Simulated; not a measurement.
**Charge transition levels of Be started in the widest void in zincblende AlP**

Supercell of 65 atoms (a = 10.940 Å, b = 10.940 Å, c = 10.940 Å, α = 90.00°, β = 90.00°, γ = 90.00°), the single k point (¼, ¼, ¼) without its symmetry partners, the program with PAW and plane waves, without spin–orbit coupling. Each charge state was relaxed with PBEsol; other functionals are single points on PBEsol atoms; where several starts ran, each row takes the lowest. The valence top and gap of the host come from its small cell on a dense mesh, with the band extrema sought between the mesh points, lined up by the mean potential. Energies hold the monopole and alignment terms (assumed dielectric constant 9.8) and put the Fermi level at the host's valence top.

PBEsol (host gap 1.45 eV):

```tsv
charge	energy less that of q = +2 (eV)	moment (μB)	nearest atoms to the placed atom or the middle of the vacant sites (Å)
+2	0.000	0 (no spin)	P 2.28, P 2.28, P 2.29, P 2.31
+1*	1.192	1.0	P 2.28, P 2.28, P 2.29, P 2.33
0*	2.949	0 (no spin)	Al 2.24, P 2.33, P 2.34, P 2.34
−1*	4.913	1.0	Al 2.24, P 2.26, P 2.32, P 2.36
```

Where do the PBEsol transition levels lie? A level (q/q′) is [E(q′) − E(q)]/(q − q′).

Among the charges computed, from the valence top: (+2/+1) at 1.19 eV (with a starred state); (+1/0) at 1.76 eV (with a starred state), above the gap; (0/−1) at 1.96 eV (with a starred state), above the gap.

HSE06 (host gap 2.28 eV):

| charge | energy less that of q = +2 (eV) | moment (μB) | nearest atoms to the placed atom or the middle of the vacant sites (Å) |
| --- | --- | --- | --- |
| +2 | 0.000 | 0 (no spin) | P 2.28, P 2.28, P 2.29, P 2.31 |
| 0 | 4.203 | 0 (no spin) | Al 2.24, P 2.33, P 2.34, P 2.34 |

Where do the HSE06 transition levels lie? A level (q/q′) is [E(q′) − E(q)]/(q − q′).

Among the charges computed, from the valence top: (+2/0) at 2.10 eV, across charges that are missing here (it is a level only if those are never the lowest).

* the charge sits partly or wholly in a band of the host, so this cell can't place a level with this state, and a match or miss with it says little.

A level within a few tenths of an eV of an edge may be shallow, or near the edge only because that functional's gap is too small. A cell of this size at one k point can't place a shallow carrier.

Each state relaxed from few starts and may have missed a lower structure; the structure can change with the charge, also beyond the atoms listed.

By PBEsol the host's top filled band at this k point lies 0.15 eV below the valence top and its lowest empty band 0.48 eV above the conduction edge. A charge in those bands shifts the levels by as much, and the point-charge term doesn't apply to it.

A level outside the gap means that one of its two charge states isn't stable for a Fermi level in the gap, in this cell.

The numbers suggest that interstitial Be acts as a double donor in AlP, with +2 the lowest of the computed charges over most of the gap. Be gives up its two 2s electrons easily, leaving a small closed-shell ion that electrostatics favours near the anions. This fits the +2 state, in which all the listed neighbours are P, at 2.28 to 2.31 Å.

In the neutral state an Al atom becomes the nearest listed neighbour, at 2.24 Å. The two returned electrons may therefore enter a bonding combination of Be and Al orbitals rather than a purely host-like conduction state, but the distances alone can't establish this. Whether the donor is shallow or deep thus remains open, as does any preference for losing both electrons together.

Donor behaviour would make interstitial Be a compensating centre in p-type material, opposing the acceptor that Be forms on the Al site. How strongly it compensates can't be judged without the formation energies of both sites.

Cost: 18 timed runs behind this took 0.6 s to 16 min of wall time each (median 22 s), on 7 to 8 threads of Arm Neoverse V2 (where recorded), plus one NVIDIA GB200 or GB300 GPU for 6 of the runs. Among them: PBEsol single point (6 runs), 0.6 to 21 s each on 7 to 8 threads, plus one NVIDIA GB300 GPU for 2 of the runs; PBEsol relaxation (3 runs, 65 atoms), 24 s to 2.2 min each on 7 to 8 threads, plus one NVIDIA GB300 GPU for one of the runs; HSE06 single point (8 runs), 11 s to 16 min each on 7 to 8 threads, plus one NVIDIA GB300 GPU for 2 of the runs. Launch command of the longest: `dft run in.yaml --threads 8 --pin off --max-ram 118750MiB --runs-dir r --events-out ev --progress --plain --backend cuda --devices 0,`. This isn't a like-for-like benchmark. Some machines were shared with other jobs. The program was a development build.
